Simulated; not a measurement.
Relaxing Zr2H2Pd

Computed with an electronic-structure code, DFT PBE, scalar-relativistic, plane waves, PAW.

The start puts Zr2H2Pd on the sites of a reported Rb2PdC2 cell (P-3m1, No. 164), with Zr in place of Rb, H in place of C, at a guessed volume.

Input of the last, converged step (default PAW datasets):

```yaml
crystal:
  lattice:
    - [3.3853620795, 0.0, 0.0]
    - [-1.6926810398, 2.9318095619, 0.0]
    - [0.0, 0.0, 7.2180620659]
  atoms:
    - { symbol: Zr, position: [0.3333333333, 0.6666666667, 0.3278037742] }
    - { symbol: Zr, position: [0.6666666667, 0.3333333333, 0.6721962258] }
    - { symbol: H, position: [0.0, 0.0, 0.2413303436] }
    - { symbol: H, position: [0.0, 0.0, 0.7586696564] }
    - { symbol: Pd, position: [0.0, 0.0, 0.0] }
basis:
  ecutwfc: 420
kpoints:
  mp_grid: { grid: [12, 12, 6] }
hamiltonian:
  xc: pbe
scf:
  occupations: { method: gaussian, width: 0.1 }
output:
  forces: true
  stress: true
  eigenvalues: true
relax:
  adjacent_minimum: "off"
  f_tol: 0.01
  max_steps: 80
  cell: { stress_tol: 0.05 }
```

Launched as:

```bash
dft run input.yaml --threads 1 --pin off --max-ram 2560MiB --backend cpu --events-out ev --progress --plain --runs-dir out
```

It took 58 s on 1 thread of Arm Neoverse V2, on a shared host, peak memory 0.46 GiB.

End of the output:

```
SCF converged after 6 iterations
Free energy (F): -15373.520163 eV
Harris-Foulkes:  -15373.520163 eV  (|F-HF|=0.00e0)
Internal energy: -15373.507842 eV  (E = F + TS)
E sigma→0 (E₀):  -15373.514002 eV
Entropy (-TS):   -0.012321 eV (-2.464 meV/atom)
Fermi energy:    13.193845 eV
--- Per-component energies (eV) ---
  E_band       = -468.825524
  E_kinetic    = 1207.139853
  E_local      = -3967.730416  (includes V_loc(G=0)·N_el)
  E_nonlocal   = 378.939810
  E_hartree    = 1510.856541
  E_xc         = -510.238885
  E_vxc        = -617.009449  (∫ρ·V_xc dr)
  E_paw        = -9659.385369  (= ΣΔE_a)
  E_vpaw       = -491.876255  (= ΣTr[D̂ρ^β])
  E_aug_tail   = -0.002215  (compensation charges beyond the density's cutoff)
  E_ewald      = -4333.087161
  E_smearing   = -0.012321  (= −TS)
  E_closure    =  0.000000  (closes the sum)
  Σ components = -15373.520163   (vs F -15373.520163, Δ=0.00e0)
--- Forces (eV/Å), atoms counted from 1 ---
  atom   1  Zr     0.00000000     0.00000000    -0.00077000
  atom   2  Zr     0.00000000     0.00000000     0.00077000
  atom   3  H      0.00000000     0.00000000     0.00017901
  atom   4  H      0.00000000     0.00000000    -0.00017901
  atom   5  Pd     0.00000000     0.00000000     0.00000000
  max |Σ_I F_I| component: 4.77e-18 eV/Å
--- Stress (GPa, compression-positive) ---
       -0.003185       0.000000       0.000000
        0.000000      -0.003185       0.000000
        0.000000       0.000000       0.005466
  P = ⅓ Tr σ = -0.0003 GPa (-0.003 kbar)
--- Relaxed structure (6 steps of the walk, 5 accepted, 1 SCFs on fresh bases) ---
  F+E_penalty+E_count = -15373.52016295 eV   max|allowed force component| = 7.700e-4 eV/Å   (the final SCF, on the basis selected at the relaxed cell)
  cell:  # Å, volume = 71.7849 Å³
    - [3.381277, 0.000000, 0.000000]
    - [-1.690638, 2.928272, 0.000000]
    - [0.000000, 0.000000, 7.250047]
  atoms:
    - { symbol: Zr, position: [0.333333, 0.666667, 0.329864] }
    - { symbol: Zr, position: [0.666667, 0.333333, 0.670136] }
    - { symbol: H, position: [0.000000, 0.000000, 0.238315] }
    - { symbol: H, position: [0.000000, 0.000000, 0.761685] }
    - { symbol: Pd, position: [0.000000, 0.000000, 0.000000] }
```

Absolute energies hang on the potentials; compare differences alone.

The result has space group P-3m1 (No. 164). Around Zr lie 3 H at 2.06 Å; H has 1 Pd at 1.73 Å and 3 Zr at 2.06 Å; Pd has 2 H at 1.73 Å.

Against the elements it lies at -0.25 eV/atom. Formation energies are uncorrected and refer to the elements' standard structures at the same level (H₂ as a molecule).

For metals, differences of a few meV/atom aren't resolved.

Symmetry constrained the relaxation, so the result can be a saddle point.